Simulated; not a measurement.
These are results of DFT PBE, scalar-relativistic, plane waves, PAW, not measurements. The screen uses 420 eV, coarse Γ-centred meshes (up to 0.6 Å⁻¹ on the start cell), Gaussian smearing of 0.2 eV, tolerances of 0.08 eV/Å and 0.8 GPa and 16 steps at most, with the symmetry of each start kept. No spin polarisation. Energies are free energies per atom, good to about 0.1 eV/atom between metallic cells, end volumes are rough, and groups of ends are read at 0.1 Å.

Two trial cells of NaOs, not yet relaxed:

A.

Space group P4/nmm:1 (No. 129). a = 2.956 Å, b = 2.956 Å, c = 8.643 Å, α = 90.00°, β = 90.00°, γ = 90.00°
```tsv
atom	site	symmetry	x	y	z
Na	2c	4mm	0.0000	0.5000	0.8735
Os	2c	4mm	0.0000	0.5000	0.3812
```

B.

Space group P4/nmm:1 (No. 129). a = 4.894 Å, b = 4.894 Å, c = 3.544 Å, α = 90.00°, β = 90.00°, γ = 90.00°
| atom | site | symmetry | x | y | z |
| --- | --- | --- | --- | --- | --- |
| Na | 2c | 4mm | 0.0000 | 0.5000 | 0.0225 |
| Os | 2b | -4m2 | 0.0000 | 0.0000 | 0.5000 |

Task: Which is lower as given, and which after relaxing?

Result: As given, A is lower by 1.12 eV/atom. Relaxed, A is lower by 0.26 eV/atom, so the order holds. A goes from P4/nmm at 18.9 Å³/atom to P4/nmm at 20.6 Å³/atom and gains 0.51 eV/atom. B goes from P4/nmm at 21.2 Å³/atom to P4/mmm at 16.9 Å³/atom and gains 1.37 eV/atom. The closest pair in A goes from Os–Os at 2.93 Å to Os–Os at 2.55 Å. The closest pair in B goes from Na–Os at 2.98 Å to Na–Na and Os–Os at 2.57 Å. At the end: counting all near atoms (those within 1.25 times the shortest distance at each site; a plus sign parts nearer from farther groups), A has Na 4+4, Os 4+4+4 and B has Na 4+8, Os 4+8.

These runs have no spin–orbit coupling, which can matter for Os.

Timing: of two of the runs behind this (PBE cell relaxation; inputs of 4 atoms), the shorter took 20 s of wall time and the longer 28 s, on one thread of Intel Xeon 6975P-C (Granite Rapids). Launch command: `dft run input.yaml --threads 1 --pin off --max-ram 2560MiB --backend cpu --events-out ev --progress --plain --runs-dir out`. The hosts were shared with other jobs. The program was a development build.
